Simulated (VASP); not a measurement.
# B₃₁P₃₂: excited state by fixed occupations

B₃₁P₃₂, defect, 63 atoms in the cell. PBE, excited states by fixed occupations; PAW potentials B, P (PBE set).

Electron moved: highest filled to lowest empty minority-spin level, shared evenly among levels of one energy; Spin moment (muB): 3.

## Input

INCAR.step1:
```
SYSTEM = B31P32
ALGO = Normal
EDIFF = 1E-6
EDIFFG = -0.01
ENCUT = 450
GGA = PE
IBRION = 2
ISMEAR = 0
ISPIN = 2
ISYM = 0
LASPH = .TRUE.
LCHARG = .FALSE.
LMAXMIX = 4
LORBIT = 11
LREAL = Auto
LWAVE = .TRUE.
MAGMOM = 0.0476 0.0476 0.0476 0.0476 0.0476 0.0476 0.0476 0.0476 0.0476 0.0476 0.0476 0.0476 0.0476 0.0476 0.0476 0.0476 0.0476 0.0476 0.0476 0.0476 0.0476 0.0476 0.0476 0.0476 0.0476 0.0476 0.0476 0.0476 0.0476 0.0476 0.0476 0.0476 0.0476 0.0476 0.0476 0.0476 0.0476 0.0476 0.0476 0.0476 0.0476 0.0476 0.0476 0.0476 0.0476 0.0476 0.0476 0.0476 0.0476 0.0476 0.0476 0.0476 0.0476 0.0476 0.0476 0.0476 0.0476 0.0476 0.0476 0.0476 0.0476 0.0476 0.0476
NBANDS = 150
NELM = 200
NSW = 80
NUPDOWN = 3
PREC = Accurate
SIGMA = 0.01
```

INCAR.step2, as INCAR.step1 but for:
```
- ALGO = Normal
- EDIFF = 1E-6
- EDIFFG = -0.01
- IBRION = 2
- ISMEAR = 0
- NBANDS = 150
- NSW = 80
- NUPDOWN = 3
+ ALGO = All
+ EDIFF = 1E-5
+ FERDO = 124*1 1*0 3*0.333333 24*0
+ FERWE = 128*1 24*0
+ ISMEAR = -2
+ ISTART = 1
+ LDIAG = .FALSE.
+ NBANDS = 152
```

INCAR.step3, as INCAR.step2 but for:
```
+ EDIFFG = -0.03
+ IBRION = 2
+ NSW = 40
+ POTIM = 0.2
```

INCAR.step4, as INCAR.step3 but for:
```
- ALGO = All
- EDIFF = 1E-5
- EDIFFG = -0.03
- FERDO = 124*1 1*0 3*0.333333 24*0
- FERWE = 128*1 24*0
- IBRION = 2
- ISMEAR = -2
- ISTART = 1
- LDIAG = .FALSE.
- LWAVE = .TRUE.
- NBANDS = 152
- NSW = 40
- POTIM = 0.2
+ ALGO = Normal
+ EDIFF = 1E-6
+ ISMEAR = 0
+ LWAVE = .FALSE.
+ NBANDS = 150
+ NUPDOWN = 3
```

KPOINTS:
```
k-points
0
Gamma
  1 1 1
```

POSCAR.step1:
```
B31P32
1.0
    9.1000000000      0.0000000000      0.0000000000
    0.0000000000      9.1000000000      0.0000000000
    0.0000000000      0.0000000000      9.1000000000
B P
31 32
Direct
   -0.0014746900      0.2517117600      0.2506595200
    0.2495999800     -0.0012715100      0.2511456000
    0.2519007200      0.2489736000     -0.0003282900
    0.0011556300      0.0003689900      0.5021977600
   -0.0006265300      0.2505959200      0.7486253500
    0.2523031800     -0.0008025700      0.7475736600
    0.2498618000      0.2498467800      0.5021050200
   -0.0003723300      0.4999861100      0.0006521300
    0.0017431500      0.7499305200      0.2511422800
    0.2505693200      0.4996744700      0.2500852200
    0.2500315100      0.7489933800      0.0013337200
   -0.0015226600      0.5012870000      0.5010488100
   -0.0001022500      0.7491588500      0.7497511800
    0.2505195300      0.5008165500      0.7503153000
    0.2510902600      0.7493874300      0.5002577800
    0.4982765400      0.0008391500      0.0001683300
    0.4995433300      0.2512764200      0.2507599200
    0.7469050600      0.0000438300      0.2484010700
    0.7511721500      0.2527352500     -0.0005698200
    0.5000819600     -0.0002758600      0.5003855100
    0.5007083000      0.2514145000      0.7489149200
    0.7517270700     -0.0010236400      0.7503044900
    0.7512731600      0.2507837300      0.4989686000
    0.4992286600      0.4994919400     -0.0000562300
    0.5012603900      0.7485804300      0.2505128600
    0.7506703000      0.5006135000      0.2505124200
    0.7516684800      0.7505360500      0.0009417100
    0.5006192800      0.5019704500      0.4979123000
    0.5014089100      0.7497131500      0.7496915200
    0.7489346400      0.4979464900      0.7495803400
    0.7492447300      0.7505430500      0.4983821300
    0.1265732000      0.1252988300      0.1247275800
    0.1242204100      0.3741349400      0.3737581500
    0.3744018000      0.1250066500      0.3748051000
    0.3734456200      0.3747078800      0.1240184800
    0.1251756900      0.1270490700      0.6256868400
    0.1246559100      0.3732144100      0.8734453600
    0.3731464600      0.1257977700      0.8741592600
    0.3750687900      0.3743164700      0.6251002200
    0.1265403000      0.6242473100      0.1246253200
    0.1241139100      0.8759610700      0.3738728400
    0.3737549600      0.6234751000      0.3734522300
    0.3755174700      0.8778232100      0.1239061800
    0.1260456500      0.6252759400      0.6237889900
    0.1246959300      0.8747440500      0.8742409900
    0.3771215500      0.6229053600      0.8754187200
    0.3753643100      0.8743630600      0.6251642900
    0.6259644000      0.1251678400      0.1254586000
    0.6257614400      0.3727669700      0.3766245900
    0.8775036300      0.1260778000      0.3761139200
    0.8734524800      0.3748698600      0.1241076400
    0.6243547300      0.1260626800      0.6241165900
    0.6248570300      0.3729026600      0.8748259000
    0.8750989200      0.1242255100      0.8742089200
    0.8770729900      0.3736706100      0.6238454800
    0.6241109800      0.6263173800      0.1273093900
    0.6253650300      0.8742117400      0.3745299600
    0.8761701200      0.6239988300      0.3765966400
    0.8765566800      0.8750771500      0.1257100300
    0.6258239000      0.6267079200      0.6238445600
    0.6262980300      0.8745876600      0.8741563100
    0.8751128300      0.6247644600      0.8739148400
    0.8732446900      0.8739647300      0.6265960000
```

Commands (each step's output is kept before the next begins):
```
cat potpaw_PBE.64/B/POTCAR potpaw_PBE.64/P/POTCAR > POTCAR
cp INCAR.step1 INCAR
cp POSCAR.step1 POSCAR
mpirun -np 4 vasp_gam > vasp.out
cp CONTCAR POSCAR
cp INCAR.step2 INCAR
mpirun -np 4 vasp_gam > vasp.out
cp INCAR.step3 INCAR
mpirun -np 4 vasp_gam > vasp.out
cp CONTCAR POSCAR
rm WAVECAR CHG
cp INCAR.step4 INCAR
mpirun -np 4 vasp_gam > vasp.out
```

## Result

- Vertical excitation (eV): 1.37
- Zero-phonon line (eV): 1.29
- Vertical emission (eV): 1.20

Limits: The levels moved can belong to the host crystal rather than to the defect; other total spins weren't compared; the defect repeats every 9.1 Å, so neighbours still act on it; the other spin has levels only 0.9 eV apart, so lower excitations exist.

VASP 6.6.1 took 705 s on 4 cores (AMD EPYC 9R45 (Zen 5)), a shared host.
